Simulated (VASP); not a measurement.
Runs of VASP 6.6.1 on Cu5C2. The cell holds a slab with vacuum, 7 atoms: a = 2.556 Å, b = 2.556 Å, c = 24.748 Å, α = 90.00°, β = 90.00°, γ = 120.00°. The cell was built by a generator and needn't be a form met in nature.

```tsv
level	potentials or basis	gap on the mesh (eV)	largest force (eV/Å)
PBE+D3(BJ)	VASP PAW PBE potentials, release 64 (Cu, C)	none	0.16
PBE+D4	VASP PAW PBE potentials, release 64 (Cu, C)	none	0.16
PBE+TS	VASP PAW PBE potentials, release 64 (Cu, C)	none	(a)
LDA	VASP PAW LDA potentials, release 64 (Cu, C)	none	0.49
PBE	VASP PAW PBE potentials, release 64 (Cu, C)	none	0.05
```

Alike in all rows: task single point; no spin polarisation; cell as given; k mesh 12 × 12 × 1; cutoff (eV) 520; smearing fermi-dirac 0.05 eV.

Problem. Fill in the values left out.

Solution. (a) 0.17.

Caveats: atom-pairwise D2, TS and ULG terms overbind metals (some runs).

A gap of «none» marks a metal or a gap under the smearing width.

Timing: 5 timed runs behind this (inputs of 7 atoms) needed 1.7 to 2 min of wall time each (median 1.9 min), on one MPI rank of Intel Xeon 6975P-C (Granite Rapids). The hosts were shared with other jobs, which can slow a run.
